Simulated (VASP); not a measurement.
Wanted: the native input for a VASP 6.6.1 run.

- Task: single point
- Functional: LDA
- Potentials or basis: VASP PAW LDA potentials, release 64 (B, P)
- Cutoff: 520 eV
- k mesh: 6 × 6 × 1
- Occupations: gaussian, width 0.1 eV
- Spin: no spin polarisation
- Dipole correction: yes
- Further INCAR settings: ALGO = Normal; EDIFF = 1e-06; NBANDS = 11

The structure of BP lies in POSCAR:

```
BP
1.0
    3.2413774850      0.0000000000      0.0000000000
   -1.6206887425      2.8071152452      0.0000000000
    0.0000000000      0.0000000000     28.0000000000
B P
1 1
Direct
    0.3333333333      0.6666666667      0.5068214286
    0.6666666667      0.3333333333      0.4931785714
```

The cell was built by a generator and needn't be a form met in nature.

These files were run (other wordings do the same):

INCAR

```
SYSTEM = BP
ALGO = Normal
DIPOL = 0.5 0.5 0.500
EDIFF = 1E-6
ENCUT = 520
GGA = CA
IDIPOL = 3
ISIF = 2
ISMEAR = 0
LASPH = .TRUE.
LCHARG = .FALSE.
LDIPOL = .TRUE.
LREAL = .FALSE.
LWAVE = .FALSE.
NBANDS = 11
NELM = 100
PREC = Accurate
SIGMA = 0.1
```

KPOINTS

```
k-points
0
G
  6 6 1
  0 0 0
```

Potentials or basis: VASP PAW LDA potentials, release 64 (B, P).

Launch:

```console
$ cat potpaw_LDA.64/B/POTCAR potpaw_LDA.64/P/POTCAR > POTCAR
$ mpirun -np 1 vasp_std > vasp.out
```

It gave:

```yaml
Largest_force: 1.471 eV/Å
Band_gap_on_the_k_mesh: 1.10 eV, direct
```

Wall time 17 s on 1 thread of Intel(R) Xeon(R) Platinum 8488C (Sapphire Rapids), with other jobs on the host, peak memory 0.26 GiB.
